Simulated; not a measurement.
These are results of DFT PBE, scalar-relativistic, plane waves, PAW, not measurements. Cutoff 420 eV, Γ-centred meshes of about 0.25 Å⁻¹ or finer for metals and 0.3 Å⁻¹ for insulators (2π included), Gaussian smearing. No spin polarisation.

Temperature and zero-point effects are left out.

Compare these two cells of LiHf4O3, each relaxed at this level.

A.

```cif
data_structure
_symmetry_space_group_name_H-M 'I4/mmm'
_symmetry_Int_Tables_number 139
_cell_length_a 3.1352
_cell_length_b 3.1352
_cell_length_c 22.2892
_cell_angle_alpha 90.000
_cell_angle_beta 90.000
_cell_angle_gamma 90.000
_cell_volume 219.09
loop_
_atom_site_label
_atom_site_type_symbol
_atom_site_symmetry_multiplicity
_atom_site_Wyckoff_symbol
_atom_site_fract_x
_atom_site_fract_y
_atom_site_fract_z
_atom_site_occupancy
Li1 Li 2 a 0.00000 0.00000 0.00000 1
Hf1 Hf 4 e 0.00000 0.00000 0.40392 1
Hf2 Hf 4 e 0.00000 0.00000 0.19867 1
O1 O 4 e 0.50000 0.50000 0.41383 1
O2 O 2 b 0.50000 0.50000 0.00000 1
```

B.

```cif
data_structure
_symmetry_space_group_name_H-M 'I4/m'
_symmetry_Int_Tables_number 87
_cell_length_a 7.4304
_cell_length_b 7.4304
_cell_length_c 4.7855
_cell_angle_alpha 90.000
_cell_angle_beta 90.000
_cell_angle_gamma 90.000
_cell_volume 264.21
loop_
_atom_site_label
_atom_site_type_symbol
_atom_site_symmetry_multiplicity
_atom_site_Wyckoff_symbol
_atom_site_fract_x
_atom_site_fract_y
_atom_site_fract_z
_atom_site_occupancy
Li1 Li 2 a 0.00000 0.00000 0.00000 1
Hf1 Hf 8 h 0.21588 0.41821 0.00000 1
O1 O 4 d 0.00000 0.50000 0.25000 1
O2 O 2 b 0.00000 0.00000 0.50000 1
```

**Question.** Which would you expect to be lower, and how large is the difference?

**Answer.** A is lower, by 208 meV/atom. A has space group I4/mmm (No. 139), 13.7 Å³/atom and no gap on its mesh; B has space group I4/m (No. 87), 16.5 Å³/atom and no gap. Counting O atoms around Hf and Li (those within 1.25 times the shortest such distance or 1.15 times the sum of covalent radii, 1.27 where that leaves under three; a plus sign parts nearer from farther groups; the shortest distance is added where it exceeds 1.18 times the sum of covalent radii; a slash parts the counts of unlike sites), A has Li 2+4, Hf 1/5 and B has Li 2 from 2.4 Å, Hf 3. The denser one is the lower, and pressure would at first widen the difference. In A, Li has 2 O at 1.92 Å, 4 O at 2.22 Å and 8 Hf at 3.08 Å; around Hf on its first site lie 5 O at 2.14–2.23 Å, 4 Li at 3.08 Å and 8 Hf at 3.14–3.18 Å; around O on a site of symmetry 4mm lie 1 Li at 1.92 Å, 4 Hf at 2.23 Å and 1 Hf at 2.51 Å; 2 more sites not described. In B, around Li lie 2 O at 2.39 Å and 8 Hf at 3.25 Å; around Hf lie 3 O at 2.09–2.20 Å, 2 Hf at 3.11 Å and 2 Li at 3.25 Å; O on a site of symmetry -4 has 4 Hf at 2.09 Å and 2 O at 2.39 Å; 1 more site not described. Both come from trial cells of a structure search.

Spin–orbit coupling, which can matter for Hf, is left out. In I4/mmm, I4/m an odd number of electrons in the primitive cell allows no gap without spin; a larger cell or a magnetic state could open one. A magnetic state wasn't ruled out in cells without spin, among them I4/m. Cells relaxed within their symmetry can be saddle points.

Time and hardware: of two of the runs behind this (PBE cell relaxation; inputs of 8 atoms), the shorter needed 2.1 min of wall time and the longer 14 min, on one thread of Intel Xeon Platinum 8488C (Sapphire Rapids). Launch command: `dft run input.yaml --threads 1 --pin off --max-ram 2560MiB --backend cpu --events-out ev --progress --plain --runs-dir out`. The hosts were shared with other jobs. The program was a development build.
